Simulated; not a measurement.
**Is this AlGa2 structure stable?**

The structure comes from a generated guess, relaxed at this level; another structure or a mixture of phases may lie lower.

The calculation used an electronic-structure code, DFT PBE, scalar-relativistic, plane waves, PAW. Plane waves to 420 eV, a 12×12×4 mesh through Γ for the 6-atom cell and 0.10 eV Gaussian smearing; no spin polarisation.

```yaml
crystal:
  lattice:
    - [2.98298, 0.00000, 0.00000]
    - [-1.49149, 2.58334, 0.00000]
    - [0.00000, 0.00000, 14.09335]
  atoms:
    - { symbol: Al, position: [0.66667, 0.33333, 0.33579] }
    - { symbol: Al, position: [0.66667, 0.33333, 0.66421] }
    - { symbol: Ga, position: [0.00000, 0.00000, 0.82785] }
    - { symbol: Ga, position: [0.66667, 0.33333, 0.00000] }
    - { symbol: Ga, position: [0.00000, 0.00000, 0.17215] }
    - { symbol: Ga, position: [0.00000, 0.00000, 0.50000] }
```

The zero of energy is the elements' standard structures at the same level; no fitted shifts are applied.

Question: These tests were run: energy against the elements; phonons on a 3×3×1 q mesh. What do they show?

Answer:

| test | result |
| --- | --- |
| energy against the elements | +0.05 eV/atom |
| phonons on a 3×3×1 q mesh | imaginary modes down to 15i cm⁻¹ |

It fails one test: energy against the elements. It may still be a metastable minimum. Undecided within the accuracy: phonons on a 3×3×1 q mesh.

The run for the phonons used a 12×12×4 k mesh and Fermi–Dirac smearing of 0.15 eV.

Wall-clock times, where recorded: PBE single point (6 atoms), 2.8 s; PBE cell relaxation (6 atoms), 23 s; PBE phonon run, 19 min. They ran on 4 threads of Arm Neoverse N1. Launch command: `dft run input.yaml --threads 4 --pin off --max-ram 8192MiB --backend cpu --events-out ev --progress --plain --runs-dir out`. This isn't a like-for-like benchmark. The hosts were shared, so the times are rough. The program was a development build.
